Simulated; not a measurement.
**Eu (bcc)**

The computed numbers are results of r²SCAN, scalar-relativistic (collinear spin) in a plane-wave PAW code at 500 eV, 14×14×14 k-mesh, Gaussian smearing of 0.05 eV; PAW files: the program's generated set soft_2.

```
Eu
1.0
    -2.22712    2.22712    2.22712
     2.22712   -2.22712    2.22712
     2.22712    2.22712   -2.22712
Eu
1
Direct
  0.00000 0.00000 0.00000
```

Magnetic state: ferromagnetic, site spin moments Eu 7.27 μB.

**Question.** Which orbitals carry the states at the Fermi level, and how many states are there?

**Answer.** Within 0.1 eV of it: Eu 5d 78 %, Eu 4f 14 % (shares among the projected shells). The density of states at the Fermi level is about 1.8 states/eV per cell, averaged over 0.3 eV.

Density of states (tetrahedra, averaged over 0.3 eV; states/eV per cell of 1 atom; energy in eV from the Fermi level):

```csv
E (eV),DOS
-4.90,0.0
-4.60,0.0
-4.30,0.1
-4.00,0.1
-3.70,0.1
-3.40,0.1
-3.10,0.2
-2.80,0.2
-2.50,0.3
-2.20,0.4
-1.90,0.6
-1.60,0.6
-1.30,0.9
-1.00,1.0
-0.70,20.1
-0.40,3.9
-0.10,1.6
0.20,1.9
0.50,1.7
0.80,1.2
1.10,1.1
1.40,2.0
1.70,2.0
2.00,1.2
2.30,1.2
2.60,1.1
2.90,1.1
3.20,1.1
3.50,1.5
3.80,1.7
4.10,3.1
```

Without a U the 4f levels of Eu lie too near the Fermi level, so their share of the states there, and what hangs on it, is overstated. These numbers lack spin–orbit coupling. The run wasn't fully tested for a lower electronic state. Site moments are of spin, integrated over atomic spheres.

A run of the r2SCAN single point behind this took 55 s (wall time) on 2 threads (processor not recorded). The program was a development build.
